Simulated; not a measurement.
**ZnBr2: a single-point run**

The task is a single-point run on ZnBr2. The structure is shown as the input types it. The cell is built on a prototype (CdCl2 type) and needn't be the phase found in nature.

Computed with an electronic-structure code (density functional or hybrid calculation with the settings of its input, plane waves (as first typed), unless a step's input says otherwise).

3 further runs of the same task are left out: 3 that didn't finish.

### 1 The structure to begin with

Symmetry: R-3m, No. 166, trigonal system. The conventional cell has a = 3.730 Å, b = 3.730 Å, c = 18.645 Å, α = 90.00°, β = 90.00°, γ = 120.00°. Zn (site symmetry -3m) is surrounded by 6 Br at 2.61 Å. Around Br (site symmetry 3m) lie 3 Zn at 2.61 Å.

Structure file:

```
Zn Br
1.0
     1.86494    1.07672    6.21496
    -1.86494    1.07672    6.21496
     0.00000   -2.15345    6.21496
Zn Br
1 2
Direct
  0.00000 0.00000 0.00000
  0.25424 0.25424 0.25424
  0.74576 0.74576 0.74576
```

### 2 Running it

input.yaml reads:

```yaml
crystal:
  lattice:
    - [1.8649416547, 1.0767245664, 6.2149636922]
    - [-1.8649416547, 1.0767245664, 6.2149636922]
    - [0.0, -2.1534491328, 6.2149636922]
  atoms:
    - { symbol: Zn, position: [0.0, 0.0, 0.0] }
    - { symbol: Br, position: [0.2542444181, 0.2542444181, 0.2542444181] }
    - { symbol: Br, position: [0.7457555819, 0.7457555819, 0.7457555819] }
kpoints:
  mp_grid: { grid: [6, 6, 6] }
hamiltonian:
  xc: pbe
scf:
  occupations: { method: fixed }
  n_extra_bands: 4
  convergence: { dr2_threshold: 1.0 }
  max_iter: 69
output:
  forces: true
  stress: true
  eigenvalues: true
```

The run is started by

```
$ dft run input.yaml --threads 4 --pin off --max-ram 3686MiB --backend cpu --events-out ev --progress --plain --runs-dir out
```

What happens when this is run?

The run converged and reported no error, with warnings (force scf threshold loose, stress scf threshold loose). Its log warns: «scf.convergence.dr2_threshold = 1e0 eV is looser than this run's default, which is 1e-7 eV or tighter. The error in the forces grows as the threshold's square root ...»

The threshold asked is loose, but the program put off the close and ended at dr2 = 1.0e-8, so little accuracy was lost here.

To check: delete scf.convergence.dr2_threshold (the default then holds).

Time and hardware: of two timed runs behind this (inputs of 3 atoms), the shorter needed 1.8 s of wall time and the longer 2.8 s, on 4 threads (processor not recorded). Of these: PBE single point, 1.8 s. The program was a development build.
